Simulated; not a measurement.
## AcSb, relaxed from a CuPt-type start to space group Fm-3m (read at 0.02 Å)

Level of theory: DFT, PBE, scalar-relativistic, no spin polarisation; plane waves to 600 eV with PAW datasets, Γ-centred 10×10×10 mesh, 0.05 eV Gaussian smearing; PAW files: the program's generated set soft_2.

```
Ac Sb
1.0
     2.39919    1.38517    3.92710
    -2.39919    1.38517    3.92710
     0.00000   -2.77034    3.92710
Ac Sb
1 1
Direct
  0.50000 0.50000 0.50000
  0.00000 0.00000 0.00000
```

The structure was built from a prototype; whether the compound forms in it isn't claimed.

The geometry was relaxed with PBE and stays fixed; the gap of the first row includes a band path, the others are on their meshes. A negative pressure means that the level wants a smaller cell.

```json
{"level": "PBE", "k-mesh": "10×10×10", "gap (eV)": "metal", "P (GPa)": "0.0", "f electrons (Löwdin)": "0.38", "rough cost (core-min)": "–"}
```

Problem. One more run on this cell gave a gap of 0.08 eV (close to the smearing width), a pressure of 0.3 GPa. Which level was it?
A. PBE with spin–orbit coupling (10×10×10)
B. r²SCAN (10×10×10)
C. LDA (10×10×10)
D. PBEsol (10×10×10)

Solution. B.

Problem. One more run on this cell gave a gap of zero (metallic), a pressure of -2.1 GPa. Which level was it?
A. r²SCAN (10×10×10)
B. LDA (10×10×10)
C. PBEsol (10×10×10)
D. PBE with spin–orbit coupling (10×10×10)

Solution. C.

The levels offered and not asked for:
```json
{"level": "LDA", "k-mesh": "10×10×10", "gap (eV)": "metal", "P (GPa)": "-3.2", "f electrons (Löwdin)": "0.38", "rough cost (core-min)": "0.6"}
{"level": "PBE with spin–orbit coupling", "k-mesh": "10×10×10", "gap (eV)": "metal", "P (GPa)": "-0.2", "f electrons (Löwdin)": "0.35", "rough cost (core-min)": "5"}
```

**Reading the ladder.**

To first order a pressure P at this geometry moves the equilibrium volume by ΔV/V ≈ P/B0, with B0 = 48 GPa from PBE's equation of state: PBE with spin–orbit coupling −0.24/48.2 = −0.5 %, about 39.0 Å³/atom; r²SCAN 0.33/48.2 = +0.7 %, about 39.4 Å³/atom; PBEsol −2.05/48.2 = −4.3 %, about 37.5 Å³/atom; LDA −3.17/48.2 = −6.6 %, about 36.6 Å³/atom (from 39.15). These are estimates, not relaxations, and those over 6 % overshoot where the cell shrinks, since it stiffens.

The pressures rise from LDA over PBEsol to PBE. The gradient terms favour an uneven density and so weaken the binding; PBEsol's are smaller than PBE's, and LDA has none.

Gaps under 0.15 eV aren't resolved from a metal at this smearing.

A gap on the mesh alone may close between its points.

Pressures are a third of the stress tensor's trace; costs are rough, on shared cores.
